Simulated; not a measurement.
Hydrogen-ended nanocrystal of C, C86H78

PAW, plane waves. PBEsol relaxation at the Γ point alone; single points on the relaxed atoms at the Γ point alone. No spin–orbit coupling unless named.

Relaxed cell: a = 20.800 Å, b = 20.800 Å, c = 20.800 Å, α = 90.00°, β = 90.00°, γ = 90.00°.

Mean bond lengths: C–C 1.549 Å; C–H 1.099 Å.

Task: What gap lies between the top filled and the lowest empty level in the single points?

Result: HSE06 4.82 eV (3 min on NVIDIA GB300).
